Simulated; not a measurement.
**Impurities on the F site of rocksalt NaF**

Calculated with an electronic-structure code (density functional theory, PAW, plane waves); no spin–orbit coupling unless a column names it. One impurity in a supercell of 64 atoms, the single k point (¼, ¼, ¼) without its symmetry partners; each charge state relaxed with PBEsol, HSE06 on those atoms; monopole and alignment terms included (assumed dielectric constant 5.1). Levels count from the host's valence top; its HSE06 gap is 8.50 eV. The valence top and gap of the host come from its small cell on a dense mesh, with the band extrema sought between the mesh points, lined up by the mean potential. Formation energies are for the neutral cell against the elements.

```
impurity  charges by HSE06                         PBEsol levels (eV)                         HSE06 levels (eV)  HSE06 formation energy, q = 0 (eV)
      As         0, −1, −2                  (0/−1) 5.00; (−1/−2) 6.50                                         ?                                   ?
       C     0, −1, −2, −3  (0/−1) 5.94; (−1/−2) 7.47*; (−2/−3) 8.43*  (0/−1) 7.75; (−1/−2) 9.63; (−2/−3) 10.74                               10.74
      Ge     0, −1, −2, −3  (0/−1) 6.09; (−1/−2) 7.32*; (−2/−3) 8.22*  (0/−1) 7.85; (−1/−2) 9.25; (−2/−3) 10.28                               10.68
       N         0, −1, −2                  (0/−1) 4.77; (−1/−2) 6.80                 (0/−1) 6.67; (−1/−2) 9.04                                8.73
       P         0, −1, −2                  (0/−1) 4.88; (−1/−2) 6.47                 (0/−1) 6.55; (−1/−2) 8.34                                9.48
      Sb         0, −1, −2                  (0/−1) 5.24; (−1/−2) 6.55                 (0/−1) 6.90; (−1/−2) 8.34                               11.29
```

The PBEsol gap is 6.20 eV. * one of the states holds its charge in a band of the host.

Q: Estimate what HSE06 gives for As.

A: In the rows shown HSE06 puts a level 1.93 eV above PBEsol on average (from 1.66 to 2.31). The runs gave: levels (0/−1) 6.68; (−1/−2) 8.35 eV; formation energy 9.66 eV.

Q: Marked levels aside, and among the charges listed, which impurities put an HSE06 level deep in the gap, over 0.25 eV from both edges?

A: As (0/−1) at 6.68 eV, C (0/−1) at 7.75 eV, Ge (0/−1) at 7.85 eV, N (0/−1) at 6.67 eV, P (0/−1) at 6.55 eV, Sb (0/−1) at 6.90 eV. A missing neighbouring charge can remove a level.

Q: Which neutral impurity costs least, and which most, against the elements?

A: N least (8.73 eV), Sb most (11.29 eV). Growth conditions shift each value by chemical potentials that competing compounds bound.

Levels near an edge or beyond it may be shallow or unbound states, which a cell of this size at one k point can't place; PBEsol levels can also lie there because its gap is too small. HSE06 on PBEsol atoms lacks the distortion that can trap a hole or an electron here. States run without spin whose shell looked open are left out.

Timing: 73 of the runs behind this needed 0.2 s to 16 min of wall time each (median 15 s), on 2 to 8 threads of AMD EPYC 7R13 or Arm Neoverse V2 (where recorded), plus one NVIDIA GB200 or GB300 or H100 GPU for 58 of the runs. Among them: PBEsol single point (10 runs), 0.2 to 20 s each on 7 to 8 threads, plus one NVIDIA GB300 GPU for 5 of the runs; PBEsol relaxation (19 runs, 64 atoms), 3.2 to 24 s each on one NVIDIA GB200 or GB300 or H100 GPU, with 2 to 8 threads; HSE06 relaxation (5 runs, 64 atoms), 12 to 27 s each on one NVIDIA GB200 or GB300 GPU, with 8 threads; HSE06 single point (30 runs), 4.3 s to 16 min each on 2 to 8 threads, plus one NVIDIA GB200 or GB300 or H100 GPU for 24 of the runs. This isn't a like-for-like benchmark. Some machines were shared with other jobs. The program was a development build.
